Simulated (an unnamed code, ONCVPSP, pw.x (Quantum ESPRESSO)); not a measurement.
Equation-of-state test of one ONCV potential (Th (Z = 90))

* Element: thorium (Th)
* Generator: ONCVPSP 4.0.1.1 (patched build)
* Type: optimised norm-conserving Vanderbilt (ONCV)
* Functional: PBE
* Relativity: scalar-relativistic
* Frozen core: [Xe] 4f14 5d10
* Valence charge: 12
* Reference configuration: 6s2 6p6 6d2 7s2
* Partial waves: 6s+7s: rc 2.10 bohr, ncon 4, nbas 9, qcut 5.2 1/bohr, 3 projectors, debl 0.4 Ha; 6p: rc 1.80 bohr, ncon 4, nbas 8, qcut 4.1 1/bohr, 1 projector; 6d: rc 2.85 bohr, ncon 4, nbas 7, qcut 3.4 1/bohr, 1 projector; f scattering state at 0.11 Ha: rc 2.68 bohr, ncon 4, nbas 8, qcut 4.3 1/bohr, 2 projectors, debl 1.9 Ha
* Local potential: polynomial inside 1.55 bohr (lpopt 5, dvloc0 2 Ha)
* Core correction: Teter function fitted to the true core (icmod 2), fcfact 0.65

In the f channel the program set the typed energies aside and used -0.140, 1.760 Ha.

Atomic tests: cutoffs needed: 34 Ha and 60 Ha (the cutoffs (Ha) at which the residual kinetic energy of the hardest occupied pseudo-wave falls to 1 and 0.1 mHa per electron); ghost test: no bound ghost flagged; GHOST(+) flagged for s at 67.5 eV; largest excitation error: +104 meV (all-electron minus pseudo) for 6s2 6p6 6d1 7s2 7p1, out of 4 test configurations.

Crystal test: fcc Th in pw.x 7.5, no spin, 11³ k-points, Fermi–Dirac smearing 0.01 Ry, cutoffs 140/560 Ry. The reference is all-electron LAPW (unnamed code) with the same functional, mesh and smearing; V0 and B0 come from Birch–Murnaghan fits to the pressures at five volumes. Errors are pseudo minus all-electron; Δ is the rms difference of the E(V) curves that follow from these fits, minima aligned, over ±6 % about the mean V0. Mesh and smearing are coarse, so the numbers serve the comparison and aren't converged zero-temperature values; the lattice is a test structure that the element need not adopt.

All-electron: a0 = 5.052 Å (V0 = 32.24 Å³/atom), B0 = 53.1 GPa.

Problem. How far does the potential miss the all-electron equation of state?

Solution. mean pressure error (GPa): -1.18; a0 (Å): 5.010; a0 error (%): -0.84; B0 error (%): -3.1; Δ (meV/atom): 9.3. This is a poor potential for the solid.

| V (Å³/atom) | P all-electron (GPa) | P pseudo (GPa) |
| --- | --- | --- |
| 31.235 | 1.76 | 0.33 |
| 32.057 | 0.30 | -0.98 |
| 32.879 | -1.02 | -2.18 |
| 33.701 | -2.21 | -3.27 |
| 34.523 | -3.29 | -4.25 |

Problem. At the middle volume, how do free energy and pressure move when the wave cutoff is lowered (ecutrho kept at four times it)?

Solution.

```tsv
cutoff (Ry)	shift of F (meV/atom)	shift of P (GPa)
63	+209.3	-1.95
84	+123.2	-0.03
112	+37.9	-1.24
```

Input at the middle volume:

```
&control
  calculation='scf', prefix='x', pseudo_dir='./', outdir='./tmp', tstress=.true., disk_io='low'
/
&system
  ibrav=0, nat=1, ntyp=1, ecutwfc=140, ecutrho=560, nbnd=14,
  occupations='smearing', smearing='fd', degauss=0.01
/
&electrons
  conv_thr=1e-09, mixing_beta=0.4, electron_maxstep=70
/
ATOMIC_SPECIES
Th 1.0 Th.UPF
CELL_PARAMETERS angstrom
  0.00000000 2.54270631 2.54270631
  2.54270631 0.00000000 2.54270631
  2.54270631 2.54270631 0.00000000
ATOMIC_POSITIONS crystal
Th 0.0000 0.0000 0.0000
K_POINTS automatic
11 11 11 0 0 0
```

```bash
pw.x < Th.scf.in > Th.scf.out
```

Lines of the output:

```
Message from routine setup:
     using ibrav=0 with symmetry is DISCOURAGED, use correct ibrav instead
     lattice parameter (alat)  =       6.7953  a.u.
     unit-cell volume          =     221.8785 (a.u.)^3
     number of electrons       =        12.00
     number of Kohn-Sham states=           14
     kinetic-energy cutoff     =     140.0000  Ry
     charge density cutoff     =     560.0000  Ry
     scf convergence threshold =      1.0E-09
     Exchange-correlation= PBE
     number of k points=    56  Fermi-Dirac smearing, width (Ry)=  0.0100
     iteration #  1     ecut=   140.00 Ry     beta= 0.40
     c_bands:  1 eigenvalues not converged
     c_bands:  3 eigenvalues not converged
     c_bands:  1 eigenvalues not converged
     total energy              =     -97.33548577 Ry
     estimated scf accuracy    <       0.00249379 Ry
     iteration #  2     ecut=   140.00 Ry     beta= 0.40
     total energy              =     -97.33580121 Ry
     estimated scf accuracy    <       0.00075148 Ry
     iteration #  3     ecut=   140.00 Ry     beta= 0.40
     total energy              =     -97.33588219 Ry
     estimated scf accuracy    <       0.00006906 Ry
     iteration #  4     ecut=   140.00 Ry     beta= 0.40
     total energy              =     -97.33589282 Ry
     estimated scf accuracy    <       0.00000189 Ry
     iteration #  5     ecut=   140.00 Ry     beta= 0.40
     total energy              =     -97.33589298 Ry
     estimated scf accuracy    <       0.00000218 Ry
     iteration #  6     ecut=   140.00 Ry     beta= 0.40
     total energy              =     -97.33589346 Ry
     estimated scf accuracy    <       0.00000001 Ry
     iteration #  7     ecut=   140.00 Ry     beta= 0.40
     total energy              =     -97.33589346 Ry
     estimated scf accuracy    <          1.7E-09 Ry
     iteration #  8     ecut=   140.00 Ry     beta= 0.40
     the Fermi energy is    15.3337 ev
!    total energy              =     -97.33589346 Ry
     estimated scf accuracy    <          6.7E-10 Ry
     smearing contrib. (-TS)   =      -0.00710539 Ry
     The total energy is F=E-TS. E is the sum of the following terms:
     one-electron contribution =       1.99552469 Ry
     hartree contribution      =       5.78558715 Ry
     xc contribution           =     -36.40879782 Ry
     ewald contribution        =     -68.70110209 Ry
     convergence has been achieved in   8 iterations
          total   stress  (Ry/bohr**3)                   (kbar)     P=      -21.84
```

The run at the middle volume (56 k-points, 8 iterations) took about 3.9 min on one core of a shared host (Neoverse-N1, 64 threads, 124 GiB, load 60).
